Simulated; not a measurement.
Method: DFT PBE, scalar-relativistic, plane waves, PAW, and for the lanthanide a 4f-in-core norm-conserving potential. The screen uses 690 eV, coarse Γ-centred meshes (up to 0.6 Å⁻¹ on the start cell), Gaussian smearing of 0.2 eV, tolerances of 0.08 eV/Å and 0.8 GPa and 16 steps at most, with the symmetry of each start kept. No spin polarisation. Energies are free energies per atom, good to about 0.1 eV/atom between metallic cells, end volumes are rough, and groups of ends are read at 0.1 Å.

Two unrelaxed guesses for SmNb:

A.

```cif
data_structure
_symmetry_space_group_name_H-M 'P-3m1'
_symmetry_Int_Tables_number 164
_cell_length_a 3.9832
_cell_length_b 3.9832
_cell_length_c 7.4312
_cell_angle_alpha 90.000
_cell_angle_beta 90.000
_cell_angle_gamma 120.000
_cell_volume 102.11
loop_
_atom_site_label
_atom_site_type_symbol
_atom_site_symmetry_multiplicity
_atom_site_Wyckoff_symbol
_atom_site_fract_x
_atom_site_fract_y
_atom_site_fract_z
_atom_site_occupancy
Sm1 Sm 2 d 0.33333 0.66667 0.63687 1
Nb1 Nb 2 d 0.33333 0.66667 0.08584 1
```

B.

```cif
data_structure
_symmetry_space_group_name_H-M 'P4/mmm'
_symmetry_Int_Tables_number 123
_cell_length_a 2.9647
_cell_length_b 2.9647
_cell_length_c 5.5301
_cell_angle_alpha 90.000
_cell_angle_beta 90.000
_cell_angle_gamma 90.000
_cell_volume 48.61
loop_
_atom_site_label
_atom_site_type_symbol
_atom_site_symmetry_multiplicity
_atom_site_Wyckoff_symbol
_atom_site_fract_x
_atom_site_fract_y
_atom_site_fract_z
_atom_site_occupancy
Sm1 Sm 1 b 0.00000 0.00000 0.50000 1
Nb1 Nb 1 a 0.00000 0.00000 0.00000 1
```

Question: Does the order of the two change on relaxation?

Answer: As given, A is lower by 0.38 eV/atom. Relaxed, A is lower by 0.79 eV/atom, so the order holds. A goes from P-3m1 at 25.5 Å³/atom to P-3m1 at 25.5 Å³/atom and gains 0.45 eV/atom. B goes from P4/mmm at 24.3 Å³/atom to P4/mmm at 24.8 Å³/atom and gains 0.04 eV/atom. The closest pair in A goes from Nb–Nb at 2.63 Å to Nb–Nb at 2.69 Å. The closest pair in B goes from Sm–Nb at 2.77 Å to Sm–Nb at 2.90 Å. At the end: counting all near atoms (those within 1.25 times the shortest distance at each site; a plus sign parts nearer from farther groups), A has Sm 12, Nb 3+3 and B has Sm 6, Nb 6. The lowest end among all the guesses of this search lies 0.19 eV/atom under the better of the two.

The lanthanide is trivalent by construction, without f bands, f moments or other valences.

Of two of the runs behind this (PBE cell relaxation; inputs of 2 to 4 atoms), the shorter took 14 s of wall time and the longer 55 s, on one thread of Arm Neoverse V2. Launch command: `dft run input.yaml --threads 1 --pin off --max-ram 2816MiB --backend cpu --events-out ev --progress --plain --runs-dir out`. The hosts were shared, so the times are rough. The program was a development build.
